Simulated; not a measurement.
ZrSe2 (1T monolayer), relaxed with r2SCAN: 5 runs in a plane-wave code, each a calculation of independent-particle optics. The sheet's in-plane cell has a = 3.811 Å, b = 3.811 Å (γ = 120.0°), and its outermost atoms lie 3.12 Å apart along the normal. Zr is surrounded by 6 Se at 2.70 Å; Se is surrounded by 3 Zr at 2.70 Å. No spin polarisation. The prototype was imposed, so other structures may be more stable.

```xyz
3
Lattice="3.8113 0.0000 0.0000 -1.9056 3.3007 0.0000 0.0000 0.0000 30.8140" Properties=species:S:1:pos:R:3 pbc="T T F"
Zr    0.0000    0.0000    9.0000
Se    0.0000    2.2005   10.5600
Se    1.9056    1.1002    7.4400
```
Two periodic directions, a and b.

On meshes this coarse, single peaks can be features of the mesh. No local fields, no excitons; the zone sum runs over the cells of the mesh, and ε∞ includes the bands left out of the spectrum. Up to four peaks are listed, those above 15 % of the tallest and inside the complete range; the four can differ from row to row. Rows marked drawn have settings drawn at random (some not listed).

```csv
functional,k mesh,broadening (eV),scissors (eV),range (eV),settings,direct gap on the mesh before scissors (eV),ε∞ xx,ε∞ yy,ε∞ zz,complete up to (eV),tallest peaks of mean ε₂ (eV)
PBE,12×12×1,0.1,0.00,0–12,chosen,1.14,3.98,3.98,2.35,12.0,1.85 4.35 4.60 5.05
r2SCAN,12×12×1,0.1,0.00,0–12,chosen,1.46,3.29,3.29,2.19,12.0,2.20 4.75 5.35 6.10
LDA,12×12×1,0.1,0.00,0–12,chosen,1.07,4.22,4.22,2.38,12.0,1.80 4.30 4.55 5.00
PBE,12×12×1,0.1,0.76 (to HSE06),0–12,chosen,1.14,3.29,3.29,2.16,12.0,2.60 5.10 5.35 5.80
r2SCAN,6×6×1,0.05,1.50,0–20,drawn,1.45,2.57,2.57,1.93,20.0,3.70 6.20 6.90 7.60
```

A sheet's ε refers to the whole height of the cell: ε − 1 falls as one over that height, zz lacks the depolarisation, and means are over the plane.

The fundamental gap is indirect (0.58 eV with PBE on 12×12×1); the table holds the direct one.

The runs are scalar-relativistic, without spin-orbit coupling.

Time and hardware: 5 timed runs behind this (inputs of 3 atoms) took 18 to 48 s of wall time each (median 28 s), on 4 threads of AMD EPYC 9B45 (Zen 5). Launch command: `dft run input.yaml --threads 4 --pin off --max-ram 5529MiB --backend cpu --events-out ev --progress --plain --runs-dir out`. The hosts were shared, so the times are rough. The program was a development build.
